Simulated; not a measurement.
## Sr on a Yb site in YbSn3

Level of theory: PBE, no spin polarisation, scalar-relativistic; plane waves to 420 eV (PAW set soft_2), k-mesh 2×2×2 shifted by half a step.

The relaxed host crystal (no gap at this level of theory):

```yaml
crystal:
  lattice:
    - [4.72688, 0.00000, 0.00000]
    - [0.00000, 4.72688, 0.00000]
    - [0.00000, 0.00000, 4.72688]
  atoms:
    - { symbol: Yb, position: [0.00000, 0.00000, 0.00000] }
    - { symbol: Sn, position: [0.00000, 0.50000, 0.50000] }
    - { symbol: Sn, position: [0.50000, 0.50000, 0.00000] }
    - { symbol: Sn, position: [0.50000, 0.00000, 0.50000] }
```

Supercell of 32 atoms, rows of the matrix [[0,0,-2],[0,-2,0],[-2,0,0]] times the cell vectors; Sr on a Yb site at (0.000, 0.000, 0.000) in fractions of the cell above. Atoms are relaxed at the host's cell, from a start shaken by 0.03 Å near the defect. The cell loses 1 of its 8 Yb, so this is a heavily doped crystal.

Distances from the Sr atom (Å), by shell of the perfect crystal:

| shell | perfect crystal | relaxed, charge 0 |
| --- | --- | --- |
| 12 Sn | 3.34 | 3.39 |

```json
{"charge": "0", "gap of the cell on the mesh (eV)": "0.00"}
```

Formation energy of the neutral defect: 0.10 eV, taking atoms from and to the elements' standard states (no corrections for gases), so it belongs to those chemical potentials alone.

Caveats: 4f shell without a U, which puts 4f levels too near the Fermi level; small supercell, so energies and levels can be off by tenths of an eV; one random start near the defect, so other minima are possible.

Wall-clock times, where recorded: PBE single point (32 atoms), 4.2 s; PBE cell relaxation (4 atoms), 5.3 s; PBE relaxation (32 atoms), 2.3 min. They ran on 8 threads of Arm Neoverse V2. Launch command: `dft run input.yaml --threads 8 --pin off --max-ram 14336MiB --backend cpu --events-out ev --progress --plain --runs-dir out`. Each time covers all that its run computed. The machines were shared, and the program was a development build.
